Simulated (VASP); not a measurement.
Wanted: the native input for a VASP 6.6.1 run.

```
Task                   : single point
Functional             : r2SCAN
Potentials or basis    : VASP PAW PBE potentials, release 64 (Gd, Te)
Cutoff                 : 520 eV
k mesh                 : 5 × 5 × 5
Occupations            : gaussian, width 0.05 eV
Spin                   : collinear spin, antiferromagnetic start
Starting moments       : [7.0, -7.0, 0.0, 0.0] μB
Hubbard terms          : Gd f U = 7 eV
Supercell matrix       : [1, 0, 0, 0, 1, 0, 0, 0, 2]
Further INCAR settings : ALGO = Normal; EDIFF = 1e-06; NBANDS = 36
```

The structure of GdTe lies in POSCAR:

```
GdTe
1.0
    0.0000000000      3.1285833800      3.1285833800
    3.1285833800      0.0000000000      3.1285833800
    6.2571667600      6.2571667600      0.0000000000
Gd Te
2 2
Direct
    0.5000000000      0.5000000000      0.2500000000
    0.5000000000      0.5000000000      0.7500000000
    0.0000000000      0.0000000000      0.0000000000
    0.0000000000      0.0000000000      0.5000000000
```

The cell comes from a database or a generator and needn't be the stable form of this composition.

The input as run:

INCAR

```
PREC = Accurate
ENCUT = 520
EDIFF = 1E-6
ISMEAR = 0
SIGMA = 0.05
LREAL = False
LASPH = True
NELM = 120
ALGO = Normal
ISIF = 2
LWAVE = False
LCHARG = False
ISPIN = 2
MAGMOM = 7 -7 0 0
LORBIT = 11
LMAXMIX = 6
LDAU = True
LDAUTYPE = 2
LDAUL = 3 -1
LDAUU = 7 0
LDAUJ = 0 0
LDAUPRINT = 1
METAGGA = R2SCAN
LMIXTAU = True
NBANDS = 36
```

KPOINTS

```
Automatic mesh
0
Gamma
  5 5 5
```

Potentials or basis: VASP PAW PBE potentials, release 64 (Gd, Te).

Run with:

```sh
$ cat potpaw_PBE.64/Gd/POTCAR potpaw_PBE.64/Te/POTCAR > POTCAR
$ mpirun -np 1 vasp_std > vasp.out
```

It gave:

```
Pressure                                              : -0.5 GPa
Band gap on the k mesh                                : none (metal or under the smearing width)
Net moment                                            : 0.00 μB per cell
Site moments                                          : Gd +7.00, -7.00; Te +0.00 μB
Valence electrons inside the program's atomic spheres : Gd 15.19; Te 3.56
```

Caveat: the PAW data sets were made with another functional, which shifts forces and pressure a little; spin-orbit coupling is left out, which moves the levels of the heavy elements.

It took 12 min on 1 thread of Intel(R) Xeon(R) 6975P-C (Granite Rapids), with other jobs on the host, peak memory 0.48 GiB.
